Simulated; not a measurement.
An input:

```yaml
crystal:
  lattice:
    - [2.8647510721, 0.0, 0.0]
    - [0.0, 2.8647510721, 0.0]
    - [0.0, 0.0, 2.8666996307]
  atoms:
    - { symbol: Cr, position: [1.0, 0.0, 0.0], spin: 1.011, spin_axis: [0, 0, 1] }
    - { symbol: Cr, position: [0.5, 0.5, 0.5], spin: -1.011, spin_axis: [0, 0, 1] }
hamiltonian:
  xc: pbe
  pseudopotentials:
    kind: paw_fr
    paw:
      Cr: "pseudopotentials/Cr.paw"
basis:
  ecutwfc: 420
  fft_grid_basis: typed
kpoints:
  mp_grid: { grid: [11, 11, 11], shift: [0, 0, 0] }
magnetization:
  noncollinear: true
  spin_orbit: true
scf:
  occupations: { method: fermi_dirac, width: 0.05 }
```

and its output:

```
Engine: dft, x86_64-unknown-linux-gnu
Pseudopotentials: kind: paw_fr
Pseudopotential: Cr, paw_fr, valence charge 14, recommended cutoff 420 eV (normal) 
Functional definition: PBE
  parameter kappa = 0.804
  parameter beta = 0.06672455060314922
  exchange = pbe_x(kappa = kappa, mu = beta*pi^2/3)
  correlation = pbe_c(beta = beta)
Crystal: 2 atoms, lattice volume = 23.526 Å³
Basis set: ecut = 420 eV, 461 PW (Γ)
Bands: 36, of which v1, the nominal top of the filled ones, is band 28 counted from 1 (27 counted from 0)
Symmetry: 16 space group operations + 16 with time reversal
Magnetic group: BNS 128.410 (UNI 1070), of the structure as read, at distance tolerance 2.9e-5 Å
k-points: 126 of 1331
Projection manifold: j_resolved (fully-relativistic pseudo-atomic orbitals)
Non-local potential: Cr, projectors of the file, l = 0: 3, l = 1: 4, l = 2: 6, l = 3: 2
PAW form: soft (Blöchl's): semilocal exchange-correlation on the pseudo side does not see the compensation charge
PAW one-centre angular grid: Cr, 590 points (default); XC on 64 Gauss nodes
Initial density: superposition of atomic densities (chi_scale 0.1, normalization cell)
Starting moments: Σ|m| = 2.022 μB on 2 of 2 sites
Initial wavefunctions: pseudopotential atomic-orbital guess
Functional: x = pbe(κ = 0.804, μ = 0.2195149727645171), c = pbe(β = 0.06672455060314922)
SCF iter   1: F=—  HF=-6758.970935 eV  |F-HF|=—  |Δ(HF+E_count)|=         —  Δρ=2.44e-1  dr2=1.15e1  dr2_m=4.12e-1  ethr=3.10e-3  |M|=2.51e-16 ∫|m|=1.25e0 μB  |m|>n=0.0e0 m-floor=0.0e0 τ_xc=0.0e0 mc-row=0.0e0  β_m=0.30  ⟨swp⟩=6.0  Hψ=20138  notcnv=0
SCF iter   2: F=—  HF=-6756.618016 eV  |F-HF|=—  |Δ(HF+E_count)|=    2.35e0  Δρ=1.30e-1  dr2=3.47e0  dr2_m=1.22e-1  ethr=3.10e-3  |M|=2.40e-16 ∫|m|=1.38e0 μB  |m|>n=0.0e0 m-floor=0.0e0 τ_xc=8.7e-5 mc-row=0.0e0  β_m=0.30  ⟨swp⟩=2.3  Hψ=9530  notcnv=0  defer=134
SCF iter   3: F=—  HF=-6755.777412 eV  |F-HF|=—  |Δ(HF+E_count)|=   8.41e-1  Δρ=3.74e-2  dr2=9.19e-2  dr2_m=6.80e-3  ethr=3.10e-3  |M|=3.13e-16 ∫|m|=1.62e0 μB  |m|>n=0.0e0 m-floor=0.0e0 τ_xc=1.7e-4 mc-row=0.0e0  β_m=1.00  ⟨swp⟩=2.8  Hψ=9583  notcnv=0  defer=132
SCF iter   4: F=—  HF=-6755.756232 eV  |F-HF|=—  |Δ(HF+E_count)|=   2.12e-2  Δρ=2.27e-2  dr2=9.63e-2  dr2_m=4.08e-4  ethr=3.28e-4  |M|=2.87e-16 ∫|m|=1.64e0 μB  |m|>n=0.0e0 m-floor=0.0e0 τ_xc=6.0e-4 mc-row=0.0e0  β_m=1.00  ⟨swp⟩=3.0  Hψ=10070  notcnv=0  defer=24
SCF iter   5: F=—  HF=-6755.728342 eV  |F-HF|=—  |Δ(HF+E_count)|=   2.79e-2  Δρ=7.51e-3  dr2=1.58e-3  dr2_m=3.04e-3  ethr=3.28e-4  |M|=9.93e-17 ∫|m|=1.71e0 μB  |m|>n=0.0e0 m-floor=0.0e0 τ_xc=7.0e-4 mc-row=0.0e0  β_m=1.00  ⟨swp⟩=3.1  Hψ=9076  notcnv=0  defer=24
SCF iter   6: F=—  HF=-6755.731032 eV  |F-HF|=—  |Δ(HF+E_count)|=   2.69e-3  Δρ=3.60e-3  dr2=6.22e-4  dr2_m=7.00e-4  ethr=5.64e-6  |M|=5.75e-17 ∫|m|=1.75e0 μB  |m|>n=0.0e0 m-floor=0.0e0 τ_xc=7.7e-4 mc-row=0.0e0  β_m=1.00  ⟨swp⟩=2.1  Hψ=7295  notcnv=0  defer=16
SCF iter   7: F=—  HF=-6755.734513 eV  |F-HF|=—  |Δ(HF+E_count)|=   3.48e-3  Δρ=2.54e-3  dr2=8.19e-6  dr2_m=3.47e-4  ethr=2.22e-6  |M|=1.83e-16 ∫|m|=1.78e0 μB  |m|>n=0.0e0 m-floor=0.0e0 τ_xc=8.0e-4 mc-row=0.0e0  β_m=1.00  ⟨swp⟩=2.0  Hψ=9040  notcnv=0  defer=16
SCF iter   8: F=—  HF=-6755.735129 eV  |F-HF|=—  |Δ(HF+E_count)|=   6.16e-4  Δρ=2.26e-3  dr2=2.18e-6  dr2_m=2.76e-4  ethr=2.93e-8  |M|=3.34e-16 ∫|m|=1.80e0 μB  |m|>n=0.0e0 m-floor=0.0e0 τ_xc=8.2e-4 mc-row=0.0e0  β_m=0.30  ⟨swp⟩=2.9  Hψ=8489  notcnv=0  defer=16
Mixer restart at iter 8: flushing history
spin-set hold released at iteration 8 (site moments contracting): the magnetisation degrees of freedom join the quasi-Newton model from the next iteration; the mixer history was flushed
SCF iter   9: F=—  HF=-6755.736230 eV  |F-HF|=—  |Δ(HF+E_count)|=   1.10e-3  Δρ=2.99e-3  dr2=1.13e-6  dr2_m=4.82e-4  ethr=7.79e-9  |M|=3.87e-16 ∫|m|=1.81e0 μB  |m|>n=0.0e0 m-floor=0.0e0 τ_xc=8.0e-4 mc-row=0.0e0  β_m=0.46  ⟨swp⟩=2.9  Hψ=8710  notcnv=0  defer=12
SCF iter  10: F=—  HF=-6755.737836 eV  |F-HF|=—  |Δ(HF+E_count)|=   1.61e-3  Δρ=3.97e-3  dr2=1.23e-7  dr2_m=8.50e-4  ethr=4.05e-9  |M|=5.43e-16 ∫|m|=1.87e0 μB  |m|>n=0.0e0 m-floor=0.0e0 τ_xc=8.1e-4 mc-row=0.0e0  β_m=0.13  ⟨swp⟩=3.2  Hψ=9803  notcnv=0  defer=8
SCF iter  11: F=—  HF=-6755.738218 eV  |F-HF|=—  |Δ(HF+E_count)|=   3.82e-4  Δρ=3.07e-3  dr2=5.83e-6  dr2_m=5.07e-4  ethr=3.57e-10  |M|=5.22e-17 ∫|m|=1.91e0 μB  |m|>n=0.0e0 m-floor=0.0e0 τ_xc=8.7e-4 mc-row=0.0e0  β_m=0.17  ⟨swp⟩=6.6  Hψ=19377  notcnv=0
SCF iter  12: F=—  HF=-6755.739000 eV  |F-HF|=—  |Δ(HF+E_count)|=   7.82e-4  Δρ=1.92e-3  dr2=3.71e-6  dr2_m=1.98e-4  ethr=4.40e-10  |M|=2.09e-16 ∫|m|=1.98e0 μB  |m|>n=0.0e0 m-floor=0.0e0 τ_xc=9.7e-4 mc-row=0.0e0  β_m=0.38  ⟨swp⟩=4.0  Hψ=16568  notcnv=0
SCF iter  13: F=—  HF=-6755.739631 eV  |F-HF|=—  |Δ(HF+E_count)|=   6.30e-4  Δρ=5.85e-4  dr2=1.12e-5  dr2_m=1.85e-5  ethr=4.40e-10  |M|=2.30e-16 ∫|m|=2.14e0 μB  |m|>n=0.0e0 m-floor=0.0e0 τ_xc=1.2e-3 mc-row=0.0e0  β_m=0.69  ⟨swp⟩=4.2  Hψ=17950  notcnv=0
SCF iter  14: F=—  HF=-6755.739654 eV  |F-HF|=—  |Δ(HF+E_count)|=   2.38e-5  Δρ=2.05e-4  dr2=1.04e-6  dr2_m=2.26e-6  ethr=4.40e-10  |M|=3.76e-16 ∫|m|=2.12e0 μB  |m|>n=0.0e0 m-floor=0.0e0 τ_xc=1.1e-3 mc-row=0.0e0  β_m=0.80  ⟨swp⟩=3.0  Hψ=9672  notcnv=0
SCF iter  15: F=—  HF=-6755.739660 eV  |F-HF|=—  |Δ(HF+E_count)|=   5.68e-6  Δρ=9.37e-5  dr2=6.30e-8  dr2_m=4.75e-7  ethr=3.57e-10  |M|=3.76e-16 ∫|m|=2.12e0 μB  |m|>n=0.0e0 m-floor=0.0e0 τ_xc=1.1e-3 mc-row=0.0e0  β_m=0.90  ⟨swp⟩=1.0  Hψ=13470  notcnv=0
SCF iter  16: F=—  HF=-6755.739661 eV  |F-HF|=—  |Δ(HF+E_count)|=   1.10e-6  Δρ=1.15e-5  dr2=6.83e-9  dr2_m=7.17e-9  ethr=2.25e-10  |M|=1.46e-16 ∫|m|=2.13e0 μB  |m|>n=0.0e0 m-floor=0.0e0 τ_xc=1.1e-3 mc-row=0.0e0  β_m=0.91  ⟨swp⟩=3.0  Hψ=10030  notcnv=0
SCF iter  17: F=-6755.739661 eV  HF=-6755.739661 eV  |F-HF|=1.73e-11  |Δ(HF+E_count)|=   7.97e-9  Δρ=5.71e-7  dr2=2.53e-11  dr2_m=2.11e-11  ethr=2.44e-11  |M|=2.93e-16 ∫|m|=2.13e0 μB  |m|>n=0.0e0 m-floor=0.0e0 τ_xc=1.1e-3 mc-row=0.0e0  ⟨swp⟩=2.2  Hψ=8685  notcnv=0
SCF 1 converged in 17 iterations: F = -6755.739661 eV  dr2 = 2.53e-11
SCF converged after 17 iterations
Magnetization: |M| = 0.0000 μB,  M = (-0.0000, -0.0000, +0.0000) μB
Absolute magnetization: 2.1294 μB (∫|m|, with the PAW one-centre terms)
  site 0: m = (-0.0000, +0.0000, +0.9935) μB, |m| = 0.9935 μB  (R = 1.02 Å)
  site 1: m = (-0.0000, -0.0000, -0.9935) μB, |m| = 0.9935 μB  (R = 1.02 Å)
Free energy (F): -6755.739661 eV
Harris-Foulkes:  -6755.739661 eV  (|F-HF|=1.73e-11)
Internal energy: -6755.735748 eV  (E = F + TS)
E sigma→0 (E₀):  -6755.737705 eV
Entropy (-TS):   -0.003913 eV (-1.956 meV/atom)
Fermi energy:    18.998509 eV
--- Per-component energies (eV) ---
  E_band       = -298.207467
  E_kinetic    = 686.334492
  E_local      = -2383.394786  (includes V_loc(G=0)·N_el)
  E_nonlocal   = 157.372337
  E_hartree    = 1038.945576
  E_xc         = -280.266641
  E_vxc        = -357.579092  (∫ρ·V_xc dr)
  E_paw        = -2390.195432  (= ΣΔE_a)
  E_vpaw       = -478.832560  (= ΣTr[D̂ρ^β])
  E_aug_tail   = 0.000685  (compensation charges beyond the density's cutoff)
  E_ewald      = -3584.531979
  E_smearing   = -0.003913  (= −TS)
  E_closure    = 0.000000  (closes the sum)
  Σ components = -6755.739661   (vs F -6755.739661, Δ=0.00e0)
```

Launched by

```sh
dft run input.yaml --threads 1 --pin off --max-ram 3584MiB --backend cpu --events-out ev --progress --plain --runs-dir out
```

On 1 thread of Intel(R) Xeon(R) Platinum 8259CL CPU @ 2.50GHz (Skylake/Cascade Lake) (shared host) this took about 82 s of wall time and 82 s of CPU time.
